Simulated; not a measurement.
Theory: DFT PBE, scalar-relativistic, plane waves, PAW. All cells share a 420 eV cutoff and Γ-centred k meshes spaced at most about 0.3 Å⁻¹ (about 0.25 or finer for metals, 2π included). No spin polarisation.

These are static total energies at zero pressure.

Question: Order these relaxed structures of Lu3Pt2 by energy, lowest first, with the energy over the lowest of them.
A.

```
CELL_PARAMETERS angstrom
7.41292 0.00000 0.00000
-3.70646 6.41977 0.00000
0.00000 0.00000 3.65656
ATOMIC_POSITIONS crystal
Lu 0.50000 0.00000 0.00000
Lu 0.00000 0.50000 0.00000
Lu 0.50000 0.50000 0.00000
Pt 0.33333 0.66667 0.50000
Pt 0.66667 0.33333 0.50000
```

B.

```
CELL_PARAMETERS angstrom
4.70397 2.71584 1.75115
-4.70397 2.71584 1.75115
0.00000 -5.43167 1.75115
ATOMIC_POSITIONS crystal
Lu 0.00000 0.50000 0.00000
Lu 0.00000 0.00000 0.50000
Lu 0.50000 0.00000 0.00000
Pt 0.74389 0.74389 0.74389
Pt 0.25611 0.25611 0.25611
```

C.

```
CELL_PARAMETERS angstrom
4.46718 0.00000 0.00000
-2.23359 3.86869 0.00000
0.00000 0.00000 7.19834
ATOMIC_POSITIONS crystal
Lu 0.66667 0.33333 0.21485
Lu 0.66667 0.33333 0.78515
Lu 0.00000 0.00000 0.50000
Pt 0.00000 0.00000 0.00000
Pt 0.33333 0.66667 0.50000
```

Answer: C (0 meV/atom), A (23 meV/atom), B (437 meV/atom). Forms: C P-6m2; A P6/mmm; B R-3m. Counting all near atoms (those within 1.25 times the shortest distance at each site; a plus sign parts nearer from farther groups; a slash parts the counts of unlike sites): C has Lu 3/10, Pt 3/6+2; A has Lu 4, Pt 6; B has Lu 2+4, Pt 5. All come from invented guesses. The lowest form computed isn't among them: it has space group P-3m1 (No. 164), 23.4 Å³/atom and lies 0.44 eV/atom below the best shown.

For metals, differences of a few meV/atom aren't resolved. These runs have no spin–orbit coupling, which can matter for Pt. Cells relaxed within their symmetry can be saddle points. Some candidate types were left out of the draw beforehand, so a known form may be missing.
